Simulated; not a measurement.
# N2 in a box, H2 in a box, H3N in a box and more: relaxing the atoms and single point, part 2 of 2

The task, for N2 in a box, H2 in a box, H3N in a box and more: 4 runs in a chain (relaxing the atoms and single point).

unnamed code; DFT HSE06, scalar-relativistic, plane waves, PAW.

## 5. Single point: Ga in a box, moments +

Input file input.yaml:

```yaml
crystal:
  lattice:
    - [12.0, 0.0, 0.0]
    - [0.0, 12.6, 0.0]
    - [0.0, 0.0, 13.2]
  atoms:
    - { symbol: Ga, position: [0.5, 0.5, 0.5], spin: 1.0 }
magnetization:
  spin_polarized: true
scf:
  occupations: { method: gaussian, width: 0.01 }
output:
  eigenvalues: true
  populations: true
  write_density: true
  write_potential: true
  elf: true
  volumetric_format: npy
hamiltonian:
  xc: hse06
kpoints:
  mp_grid: { grid: [1, 1, 1] }
```

The run is started by

```console
$ dft run input.yaml --threads 4 --pin off --max-ram 10240MiB --backend cpu --events-out ev --progress --plain --runs-dir out
```

Standard output:

```text
Warning: RAYON_NUM_THREADS=4 ignored (pool sized by the plan → 4); use --threads N
Engine: dft, x86_64-unknown-linux-gnu
Pseudopotentials: kind: paw
Pseudopotential: Ga, paw, valence charge 13, recommended cutoff 420 eV (normal), Ga.paw
Functional definition: HSE06
  parameter a = 0.25
  parameter omega = 0.11/bohr
  exchange = pbe_x - a*pbe_x_sr(omega) + a*exact_x_sr(omega)
  correlation = pbe_c
Crystal: 1 atoms, lattice volume = 1995.840 Å³
Basis set: ecut = 420 eV, 38975 PW (Γ)
Bands: 11, of which v1, the nominal top of the filled ones, is band 7 counted from 1 (6 counted from 0)
Symmetry: 8 space group operations
Space group: Pmmm (ITA 47), of the structure as read, at distance tolerance 1.3e-4 Å
Magnetic group: BNS 47.249 (UNI 347), of the structure as read, at distance tolerance 1.3e-4 Å
k-points: 1
Non-local potential: Ga, projectors of the file, l = 0: 2, l = 1: 2, l = 2: 3, l = 3: 1
PAW form: soft (Blöchl's): semilocal exchange-correlation on the pseudo side does not see the compensation charge
PAW frozen core: Ga, regenerated for the run's functional, and the local potential with it (the file was generated under x = pbe(κ = 0.804, μ = 0.2195149727645171), c = pbe(β = 0.06672455060314922))
PAW one-centre angular grid: Ga, 590 points (default); XC on 64 Gauss nodes
Initial density: superposition of atomic densities (neutral atoms: chi_scale 0, normalization atom)
Starting moments: Σ|m| = 1 μB on 1 of 1 site
Initial wavefunctions: pseudopotential atomic-orbital guess
Functional: x = pbe(κ = 0.804, μ = 0.2195149727645171), c = pbe(β = 0.06672455060314922), warm-up for x = pbe(κ = 0.804, μ = 0.2195149727645171) + 0.25 (exact − pbe) at short range (hse, ω = 0.20786987370883472 Å⁻¹), c = pbe(β = 0.06672455060314922); HSE06 as pw.x's `hse` composes it (authors' and Libxc's form: `xc: wpbeh`)
iter 1 solved again at ethr=5.87e-6 eV; its pass at ethr=1.00e-1 eV (dr2=7.63e-4 eV) is discarded
SCF iter   1: F=—  HF=-3780.049009 eV  |F-HF|=—  |Δ(HF+E_count)|=         —  Δρ=1.04e-2 (↑1.04e-2 ↓1.03e-2)  dr2=1.13e-3  dr2_m=1.96e0  M=1.000 μB ∫|m|=1.000 μB  β_m=0.30  ethr=5.87e-6  ⟨swp⟩=20.0  Hψ=231  notcnv=3  reapply=2
preconditioner: auto → none  [insulator: Δε(μ)=6.083 eV  Ē_g=7.397 eV  σ=0.010 eV  W_gap=0.64  n_scr=56 (ndim 8)  ℏωp=1.4 eV  f_vac=0.896  D(μ)=153.83/eV (n_scr^D=1750)]
SCF iter   2: F=—  HF=-3780.175216 eV  |F-HF|=—  |Δ(HF+E_count)|=   1.26e-1  Δρ=7.42e-3 (↑7.42e-3 ↓7.31e-3)  dr2=2.84e-2  dr2_m=9.89e-1  M=1.000 μB ∫|m|=1.000 μB  β_m=0.30  ethr=5.87e-6  ⟨swp⟩=5.0  Hψ=86  notcnv=0  defer=4
SCF iter   3: F=—  HF=-3780.254034 eV  |F-HF|=—  |Δ(HF+E_count)|=   7.88e-2  Δρ=5.72e-3 (↑5.72e-3 ↓5.18e-3)  dr2=2.37e-1  dr2_m=5.19e-1  M=1.000 μB ∫|m|=1.000 μB  β_m=1.00  ethr=5.87e-6  ⟨swp⟩=5.0  Hψ=86  notcnv=0  defer=3
SCF iter   4: F=—  HF=-3780.260120 eV  |F-HF|=—  |Δ(HF+E_count)|=   6.09e-3  Δρ=1.96e-3 (↑1.96e-3 ↓8.34e-4)  dr2=3.02e-1  dr2_m=8.12e-3  M=1.000 μB ∫|m|=1.016 μB  β_m=1.00  ethr=5.87e-6  ⟨swp⟩=7.5  Hψ=112  notcnv=0  defer=3
SCF iter   5: F=—  HF=-3780.345497 eV  |F-HF|=—  |Δ(HF+E_count)|=   8.54e-2  Δρ=1.78e-3 (↑1.78e-3 ↓1.00e-3)  dr2=2.99e-1  dr2_m=5.20e-3  M=1.000 μB ∫|m|=1.021 μB  β_m=1.00  ethr=5.87e-6  ⟨swp⟩=5.5  Hψ=79  notcnv=0  defer=3
SCF iter   6: F=—  HF=-3780.379401 eV  |F-HF|=—  |Δ(HF+E_count)|=   3.39e-2  Δρ=1.61e-3 (↑1.61e-3 ↓9.75e-4)  dr2=2.66e-1  dr2_m=4.06e-3  M=1.000 μB ∫|m|=1.022 μB  β_m=1.00  ethr=5.87e-6  ⟨swp⟩=5.0  Hψ=79  notcnv=0  defer=4
SCF iter   7: F=—  HF=-3780.402793 eV  |F-HF|=—  |Δ(HF+E_count)|=   2.34e-2  Δρ=1.69e-3 (↑1.69e-3 ↓9.98e-4)  dr2=2.80e-1  dr2_m=4.49e-3  M=1.000 μB ∫|m|=1.021 μB  β_m=1.00  ethr=5.87e-6  ⟨swp⟩=5.0  Hψ=73  notcnv=0  defer=4
SCF iter   8: F=—  HF=-3780.411248 eV  |F-HF|=—  |Δ(HF+E_count)|=   8.45e-3  Δρ=1.63e-3 (↑1.63e-3 ↓9.67e-4)  dr2=2.62e-1  dr2_m=4.17e-3  M=1.000 μB ∫|m|=1.021 μB  β_m=1.00  ethr=5.87e-6  ⟨swp⟩=5.0  Hψ=58  notcnv=0  defer=2
SCF iter   9: F=—  HF=-3780.416078 eV  |F-HF|=—  |Δ(HF+E_count)|=   4.83e-3  Δρ=1.60e-3 (↑1.60e-3 ↓9.52e-4)  dr2=2.53e-1  dr2_m=4.04e-3  M=1.000 μB ∫|m|=1.021 μB  β_m=1.00  ethr=5.87e-6  ⟨swp⟩=4.5  Hψ=53  notcnv=0  defer=2
SCF iter  10: F=—  HF=-3780.408416 eV  |F-HF|=—  |Δ(HF+E_count)|=   7.66e-3  Δρ=1.16e-3 (↑1.16e-3 ↓6.99e-4)  dr2=1.34e-1  dr2_m=2.12e-3  M=1.000 μB ∫|m|=1.022 μB  β_m=1.00  ethr=5.87e-6  ⟨swp⟩=6.0  Hψ=89  notcnv=0  defer=3
SCF iter  11: F=—  HF=-3780.401143 eV  |F-HF|=—  |Δ(HF+E_count)|=   7.27e-3  Δρ=7.36e-4 (↑7.36e-4 ↓4.29e-4)  dr2=5.09e-2  dr2_m=8.43e-4  M=1.000 μB ∫|m|=1.023 μB  β_m=1.00  ethr=5.87e-6  ⟨swp⟩=6.5  Hψ=101  notcnv=0  defer=4
SCF iter  12: F=—  HF=-3780.392472 eV  |F-HF|=—  |Δ(HF+E_count)|=   8.67e-3  Δρ=2.18e-4 (↑2.18e-4 ↓1.45e-4)  dr2=4.27e-3  dr2_m=6.59e-5  M=1.000 μB ∫|m|=1.023 μB  β_m=1.00  ethr=5.87e-6  ⟨swp⟩=6.0  Hψ=91  notcnv=0  defer=4
SCF iter  13: F=—  HF=-3780.393896 eV  |F-HF|=—  |Δ(HF+E_count)|=   1.42e-3  Δρ=1.30e-4 (↑1.30e-4 ↓8.61e-5)  dr2=8.94e-4  dr2_m=2.09e-5  M=1.000 μB ∫|m|=1.023 μB  β_m=1.00  ethr=5.87e-6  ⟨swp⟩=5.0  Hψ=71  notcnv=0  defer=4
iter 14 solved again at ethr=3.13e-7 eV; its pass at ethr=5.87e-6 eV (dr2=4.07e-5 eV) is discarded
SCF iter  14: F=—  HF=-3780.394823 eV  |F-HF|=—  |Δ(HF+E_count)|=   9.27e-4  Δρ=3.79e-5 (↑3.79e-5 ↓2.93e-5)  dr2=4.41e-5  dr2_m=2.08e-6  M=1.000 μB ∫|m|=1.024 μB  β_m=0.30  ethr=3.13e-7  ⟨swp⟩=5.5  Hψ=124  notcnv=0  defer=2
Mixer restart at iter 14: flushing history
spin-set hold released at iteration 14 (site moments contracting): the magnetisation degrees of freedom join the quasi-Newton model from the next iteration; the mixer history was flushed
SCF iter  15: F=—  HF=-3780.394915 eV  |F-HF|=—  |Δ(HF+E_count)|=   9.13e-5  Δρ=2.31e-5 (↑2.31e-5 ↓1.82e-5)  dr2=1.90e-5  dr2_m=1.25e-6  M=1.000 μB ∫|m|=1.024 μB  β_m=0.62  ethr=3.13e-7  ⟨swp⟩=4.5  Hψ=54  notcnv=0  defer=2
SCF iter  16: F=—  HF=-3780.395027 eV  |F-HF|=—  |Δ(HF+E_count)|=   1.13e-4  Δρ=9.24e-6 (↑9.24e-6 ↓5.74e-6)  dr2=2.56e-6  dr2_m=1.10e-7  M=1.000 μB ∫|m|=1.024 μB  β_m=0.55  ethr=1.46e-7  ⟨swp⟩=6.0  Hψ=62  notcnv=0  defer=2
SCF iter  17: F=-3780.395025 eV  HF=-3780.395025 eV  |F-HF|=3.30e-8  |Δ(HF+E_count)|=   2.41e-6  Δρ=1.30e-6 (↑1.30e-6 ↓1.06e-6)  dr2=5.10e-8  dr2_m=1.08e-8  M=1.000 μB ∫|m|=1.024 μB  ethr=1.97e-8  ⟨swp⟩=5.0  Hψ=68  notcnv=0  defer=2
SCF 1 converged in 17 iterations: F = -3780.395025 eV  dr2 = 5.10e-8
the semilocal start has a gap of 0.261 eV: under exact exchange another state, often on complex orbitals, can lie lower than the one that it leads to. A single point with scf.lower_state_search: full and scf.eigensolver.gamma_real: false can look for it
Initial density: handed on by an earlier stage of this run
Starting moments: Σ|m| = 1 μB on 1 of 1 site; this step starts from the density that it was given
Initial wavefunctions: those handed on with the density
Functional: x = pbe(κ = 0.804, μ = 0.2195149727645171) + 0.25 (exact − pbe) at short range (hse, ω = 0.20786987370883472 Å⁻¹), c = pbe(β = 0.06672455060314922); HSE06 as pw.x's `hse` composes it (authors' and Libxc's form: `xc: wpbeh`)
Exchange kernel: α = 0.2500, screened, ω = 0.2079 Å⁻¹, Wigner–Seitz truncation, v(0) = 992.5545 eV·Å³, q-mesh 1×1×1, nearest image of the exchange supercell L = 12.00 Å, pair-density grid 54×54×60, without the augmentation charges, whose exchange is taken in its separable form (sized by the pseudopotential files, 81×90×90 at the most)
Frozen-core exchange: fock
iter 1 solved again at ethr=4.49e-5 eV; its pass at ethr=1.00e-1 eV (dr2=5.84e-3 eV) is discarded
SCF iter   1: F=—  HF=-3780.815041 eV  |F-HF|=—  |Δ(HF+E_count)|=         —  Δρ=7.93e-4 (↑7.91e-4 ↓7.93e-4)  dr2=2.18e-2  dr2_m=5.00e-5  M=1.000 μB ∫|m|=1.030 μB  β_m=0.30  ethr=4.49e-5  ⟨swp⟩=9.5  Hψ=150  notcnv=0
eigensolver tolerance schedule calibrated: the retry pair's looser diagonalisation under-reported the residual by θ = 0.73 (0.22/decade); ethr = c·dr2/N_el runs at the constant in force after the calibration composes with the one it found (an armed cap, an earlier calibration), c = 2.1e-2
preconditioner: auto → none  [insulator: Δε(μ)=1.117 eV  Ē_g=2.364 eV  σ=0.010 eV  W_gap=1.00  n_scr=56 (ndim 8)  ℏωp=0.8 eV  f_vac=0.906  D(μ)=0.00/eV (n_scr^D=0)]
SCF iter   2: F=—  HF=-3780.804518 eV  |F-HF|=—  |Δ(HF+E_count)|=   1.05e-2  Δρ=4.54e-4 (↑4.54e-4 ↓4.54e-4)  dr2=6.17e-3  dr2_m=2.92e-5  M=1.000 μB ∫|m|=1.031 μB  β_m=0.43  ethr=3.50e-5  ⟨swp⟩=4.0  Hψ=71  notcnv=0
SCF iter   3: F=—  HF=-3780.803695 eV  |F-HF|=—  |Δ(HF+E_count)|=   8.23e-4  Δρ=5.96e-5 (↑5.96e-5 ↓4.09e-5)  dr2=2.95e-4  dr2_m=4.95e-6  M=1.000 μB ∫|m|=1.032 μB  β_m=0.65  ethr=9.98e-6  ⟨swp⟩=5.0  Hψ=83  notcnv=0  defer=1
SCF iter   4: F=—  HF=-3780.803486 eV  |F-HF|=—  |Δ(HF+E_count)|=   2.09e-4  Δρ=1.25e-4 (↑1.25e-4 ↓1.23e-4)  dr2=5.13e-4  dr2_m=2.02e-6  M=1.000 μB ∫|m|=1.032 μB  β_m=0.61  ethr=4.73e-7  ⟨swp⟩=5.0  Hψ=83  notcnv=0  defer=1
SCF iter   5: F=—  HF=-3780.803248 eV  |F-HF|=—  |Δ(HF+E_count)|=   2.38e-4  Δρ=6.13e-5 (↑6.13e-5 ↓6.00e-5)  dr2=1.29e-4  dr2_m=4.84e-7  M=1.000 μB ∫|m|=1.032 μB  β_m=0.72  ethr=4.73e-7  ⟨swp⟩=4.5  Hψ=63  notcnv=0  defer=1
SCF iter   6: F=—  HF=-3780.803170 eV  |F-HF|=—  |Δ(HF+E_count)|=   7.74e-5  Δρ=1.41e-5 (↑1.41e-5 ↓1.39e-5)  dr2=6.48e-6  dr2_m=3.08e-8  M=1.000 μB ∫|m|=1.032 μB  β_m=0.79  ethr=2.09e-7  ⟨swp⟩=4.5  Hψ=64  notcnv=0  defer=1
SCF iter   7: F=-3780.803167 eV  HF=-3780.803167 eV  |F-HF|=2.17e-7  |Δ(HF+E_count)|=   3.57e-6  Δρ=1.89e-6 (↑1.89e-6 ↓1.86e-6)  dr2=1.13e-7  dr2_m=7.00e-10  M=1.000 μB ∫|m|=1.032 μB  ethr=1.05e-8  ⟨swp⟩=4.5  Hψ=64  notcnv=0  defer=1
SCF 2 stopped early in 7 iterations: F = -3780.803167 eV  dr2 = 1.13e-7
hybrid outer 1: dexx = +3.951e-3 eV, tail = 7.22e-6 eV
Exchange kernel: α = 0.2500, screened, ω = 0.2079 Å⁻¹, Wigner–Seitz truncation, v(0) = 992.5545 eV·Å³, q-mesh 1×1×1, nearest image of the exchange supercell L = 12.00 Å, pair-density grid 54×54×60, without the augmentation charges, whose exchange is taken in its separable form (sized by the pseudopotential files, 81×90×90 at the most)
Frozen-core exchange: fock
SCF iter   1: F=—  HF=-3780.803111 eV  |F-HF|=—  |Δ(HF+E_count)|=         —  Δρ=2.35e-6 (↑2.35e-6 ↓9.12e-7)  dr2=2.13e-7  dr2_m=2.05e-8  M=1.000 μB ∫|m|=1.032 μB  β_m=0.30  ethr=2.78e-7  ⟨swp⟩=19.0  Hψ=95  notcnv=1
preconditioner: auto → none  [insulator: Δε(μ)=1.130 eV  Ē_g=2.370 eV  σ=0.010 eV  W_gap=1.00  n_scr=56 (ndim 8)  ℏωp=0.8 eV  f_vac=0.908  D(μ)=0.00/eV (n_scr^D=0)]
SCF iter   2: F=—  HF=-3780.803111 eV  |F-HF|=—  |Δ(HF+E_count)|=   2.11e-7  Δρ=1.93e-6 (↑1.93e-6 ↓8.57e-7)  dr2=1.38e-7  dr2_m=1.58e-8  M=1.000 μB ∫|m|=1.032 μB  β_m=0.56  ethr=1.46e-9  ⟨swp⟩=4.5  Hψ=58  notcnv=0  defer=1
SCF iter   3: F=-3780.803111 eV  HF=-3780.803111 eV  |F-HF|=9.85e-10  |Δ(HF+E_count)|=   1.61e-8  Δρ=7.32e-7 (↑7.32e-7 ↓3.65e-7)  dr2=1.52e-8  dr2_m=2.65e-9  M=1.000 μB ∫|m|=1.032 μB  ethr=1.05e-9  ⟨swp⟩=3.0  Hψ=38  notcnv=0  defer=1
SCF 3 converged in 3 iterations: F = -3780.803111 eV  dr2 = 1.52e-8
hybrid outer 2: dexx = +2.168e-7 eV, tail = 4.59e-8 eV, Δε = 2.05e-3 eV (about 2.02e-4 eV left of the loop's levels)
WARN: The output density's exchange-correlation potential varies sharply where the density is thin. Do not read a vacuum level from v_tot or v_xc, or from such a field of the output density. On a cell that repeats whose density bears no net charge and no dipole along the vacuum's axis use v_es (v_loc + v_h of the components); under efield.dipole_correction with no amplitude use v_es + v_field, which holds any external_charges[].barrier, or the levels of the report's work_function block, which leave it out; under a non-zero efield.amplitude the vacuum is tilted and has no level; on a cell that repeats and bears such a dipole with no correction it is tilted too, and efield.dipole_correction with no amplitude gives each side of its ramp a level where efield: is served; in a cell that repeats whose density bears a net charge (total_charge, or a fill off its count) it is curved and has none; of a slab under crystal.periodic whose density bears no net charge use v_es, which has a level on each side, short of where the two are joined; of another it falls or rises all the way out and has none; of a slab beside external_charges read slab_vacuum_level instead, which it has where they leave it neutral. The grid or the basis barely resolves most such structure, and the values can differ between equally converged runs; as a rule a tighter scf.convergence.dr2_threshold does not remove it. Where the density itself ripples (under the LDA too) a higher basis.ecutwfc lessens it. The files hold the spikes' plane waves up to the density's cutoff. Files: v_tot_of_output_density and the like, and their columns of v_z.tsv (output.write_potential); v_xc_of_output_density and the like, and their columns of v_comp_z.tsv (output.write_potential_components). Measured: with its Gaussian average of σ = 0.25 Å subtracted twice, the exchange-correlation potential is over 0.1 eV at 1952 of the grid points where the equally averaged density (valence and model cores) is under 1e-3 e/Å³, and 2.15 eV at the most among them, at an averaged density of 8.9e-7 e/Å³. The input density's (outcome.potential() and, of a run that writes arrays, v_tot and v_xc) is over 0.1 eV, so measured, at 1920 points of its own thin density, 2.16 eV at the most. See output.write_potential in the manual, Limitations
this state was not tested for a lower state beside it, because the functional holds exact exchange (a hybrid, or Hartree-Fock), whose exchange loop this test does not read (fock_operator); the stability check (scf.self_checks: high) cannot read this state: a pseudopotential is PAW: the check reads norm-conserving sets alone
hybrid SCF converged: 2 outer / 10 inner (+17 warm-up), last move |dexx| = 2.17e-7 eV, tail = 4.59e-8 eV
Magnetization: 1.0000 μB (7.0000 up, 6.0000 down)
Absolute magnetization: 1.0390 μB (∫|ρ↑−ρ↓|, with the PAW one-centre terms)
Spin contamination: 0.0035 ħ² per cell (⟨S²⟩ above its minimum at these occupations)
Per-site moments (μB) at R_I (Å): [(0.9988549660860343, 4.95)]
Free energy (F): -3780.803111 eV
Frozen-core exchange: fock
Harris-Foulkes:  -3780.803111 eV  (|F-HF|=9.85e-10)
Internal energy: -3780.803111 eV  (E = F + TS)
E sigma→0 (E₀):  -3780.803111 eV
Fermi energy:    -2.674013 eV
--- Per-component energies (eV) ---
  E_band       = -240.432214
  E_kinetic    = 111.078160
  E_local      = -3695.855445  (includes V_loc(G=0)·N_el)
  E_nonlocal   = 420.591856
  E_hartree    = 1707.444768
  E_xc         = -53.872642
  E_vxc        = -43.681215  (∫ρ·V_xc dr)
  E_exx        = -47.286672  (= α·E_x^exact, valence–valence)
  E_paw        = -1949.446445  (= ΣΔE_a)
  E_vpaw       = -352.877372  (= ΣTr[D̂ρ^β])
  E_aug_tail   = -0.000116  (compensation charges beyond the density's cutoff)
  E_ewald      = -273.568820
  E_core_change = 0.112246  (= ΣΔE_core)
  E_smearing   = -0.000000  (= −TS)
  E_closure    = 0.000000  (closes the sum)
  Σ components = -3780.803111   (vs F -3780.803111, Δ=0.00e0)
--- Band table (eV) ---
  k-point 0 ↑: bands = ["-22.0122", "-22.0122", "-21.8438", "-21.8438", "-21.7842", "-9.6281", "-3.2392", "-2.1088", "-2.1077", "-0.3932", "0.5808"]
  k-point 0 ↓: bands = ["-22.0181", "-22.0181", "-21.7683", "-21.7683", "-21.6899", "-8.8061", "-1.7811", "-1.7799", "-1.0884", "-0.0202", "0.8569"]
--- Löwdin populations: 1 site ---
  site symbol       q [e]    m [muB]
     0     Ga     12.9949     0.9985
  spilling = 0.000395 (of n_electrons = 13.000000)
```

Run time: 14 s. Hardware: 4 threads of Intel Xeon 6975P-C (Granite Rapids), shared host; peak memory 1.8 GiB.

Per atom:

```csv
atom,moment in the atom's sphere (μB),Löwdin electrons
Ga1,1.00,12.99
```

Density in a lattice plane of the grid's cell (edges 12.00 and 13.20 Å, at 0.500 of the third edge), which holds Ga.

Values in e/Å³, 12 rows by 10 columns:
```
 0.00  0.00  0.00  0.00  0.00  0.00  0.00  0.00  0.00  0.00
 0.00  0.00  0.00  0.00  0.00  0.00  0.00  0.00  0.00  0.00
 0.00  0.00  0.00  0.00  0.00  0.00  0.00  0.00  0.00  0.00
 0.00  0.00  0.00  0.00  0.01  0.03  0.01  0.00  0.00  0.00
 0.00  0.00  0.00  0.00  0.05  0.29  0.05  0.00  0.00  0.00
 0.00  0.00  0.00  0.00  0.11 46.53  0.11  0.00  0.00  0.00
 0.00  0.00  0.00  0.00  0.05  0.29  0.05  0.00  0.00  0.00
 0.00  0.00  0.00  0.00  0.01  0.03  0.01  0.00  0.00  0.00
 0.00  0.00  0.00  0.00  0.00  0.00  0.00  0.00  0.00  0.00
 0.00  0.00  0.00  0.00  0.00  0.00  0.00  0.00  0.00  0.00
 0.00  0.00  0.00  0.00  0.00  0.00  0.00  0.00  0.00  0.00
 0.00  0.00  0.00  0.00  0.00  0.00  0.00  0.00  0.00  0.00
```
Columns run along the first of these edges and rows up along the second, over one cell in 10 and 12 even steps from the bottom left corner. Atoms in the plane (fractional): Ga at (0.50, 0.50).

ELF in the same plane.

Ten even steps from ' ' (0.00) to '@' (0.99):
```
                                            
                ++@@@@@@@@@@++              
            %%@@@@@@@@@@@@@@@@@@%%          
          ##%%@@@@@@@@@@@@@@@@@@%%##        
        ++%%@@@@@@@@@@@@@@@@@@@@@@%%++      
        ++##%%@@@@@@@@@@@@@@@@@@%%##++      
        ::==##%%@@@@@@@@@@@@@@%%##==::      
            ::**%%@@@@@@@@@@%%**::          
              ..==++--::--++==..            
                ::::..==..::::              
              ..==++--::--++==..            
            ::**%%@@@@@@@@@@%%**::          
        ::==##%%@@@@@@@@@@@@@@%%##==::      
        ++##%%@@@@@@@@@@@@@@@@@@%%##++      
        ++%%@@@@@@@@@@@@@@@@@@@@@@%%++      
          ##%%@@@@@@@@@@@@@@@@@@%%##        
            %%@@@@@@@@@@@@@@@@@@%%          
                ++@@@@@@@@@@++              
                                            
                                            
```
Columns run along the first of these edges and rows up along the second, over one cell in 22 and 20 even steps from the bottom left corner. Atoms in the plane (fractional): Ga at (0.50, 0.50).

Both are smooth fields of the valence electrons: close to the nuclei they are not physical.

Spin density (up less down) in a lattice plane of the grid's cell (edges 12.00 and 13.20 Å, at 0.500 of the third edge), which holds Ga.

Ten even steps from ' ' (-0.01 e/Å³) to '@' (0.09 e/Å³):
```
............................................
............................................
............................................
............................................
............................................
............................................
..................::------::................
..................--##@@##--................
..................--######--................
................    ..  ..    ..............
..................--######--................
..................--##@@##--................
..................::------::................
............................................
............................................
............................................
............................................
............................................
............................................
............................................
```
Columns run along the first of these edges and rows up along the second, over one cell in 22 and 20 even steps from the bottom left corner. Atoms in the plane (fractional): Ga at (0.50, 0.50).

Maxima of ELF outside the ion cores: 1.00 outside the outer layer, 2.2 Å from Ga.

## 6. The runs side by side

This closing draws on all 2 parts.

| step | system | energy (eV) | gap on the mesh (eV) | moment (μB/cell) | largest site moment (μB) | time |
| --- | --- | --- | --- | --- | --- | --- |
| 2 | N2 in a box | -767.685 | 10.88 | 0.00 | 0.00 | 18 s |
| 3 | H2 in a box | -31.795 | 11.47 | 0.00 | 0.00 | 8.4 s |
| 4 | H3N in a box | -432.650 | 6.75 | 0.00 | 0.00 | 16 s |
| 5 | Ga in a box | -3780.803 | 1.13 | 1.00 | 1.00 | 14 s |

Totals of different systems or levels have different zeros; only balanced differences at one level mean anything.

Other magnetic orders or occupations could lie lower; they were not searched in full.
